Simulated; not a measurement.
A crystal relaxed with r2SCAN has space group P-4m2 (No. 115) and a = 3.675 Å, c = 4.884 Å.

```json
{"atom": "O", "site": "1a", "x": "0.0000", "y": "0.0000", "z": "0.0000"}
{"atom": "Xx", "site": "2g", "x": "0.0000", "y": "0.5000", "z": "0.8113"}
{"atom": "S", "site": "1c", "x": "0.5000", "y": "0.5000", "z": "0.5000"}
```

With r2SCAN the valence top lies at R and the conduction bottom at Γ, 2.19 eV higher; the smallest vertical gap, at Γ, is 2.34 eV. The HSE06 gap is indirect, 2.68 eV (R to Γ), below the direct gap of 2.85 eV at Γ. Meshes: r2SCAN 8×8×6, HSE06 6×6×4. r2SCAN's ε∞ is 3.5 along x and y, 3.9 along z.

Q: Which element is Xx?
A. Be
B. Cd
C. Hg
D. Mg

A: D. Xx is Mg: an ordered 4-atom cell of Mg2SO on the zincblende lattice (P-4m2). O has 4 Mg at 2.06 Å; Mg has 2 O at 2.06 Å and 2 S at 2.38 Å; S has 4 Mg at 2.38 Å.

All values are calculated for a non-magnetic cell, which may be hypothetical.

The meshes of the hybrids are coarse, so their gaps aren't converged to the digits shown.

Cost: 7 timed runs behind this (inputs of 4 atoms) needed 6 to 63 s of wall time each (median 26 s), on 2 threads (processor not recorded). Among them: r2SCAN single point, 9.2 s; r2SCAN relaxation, 26 s; HSE06 single point, 53 s. Each time covers all that its run computed. The program was a development build.
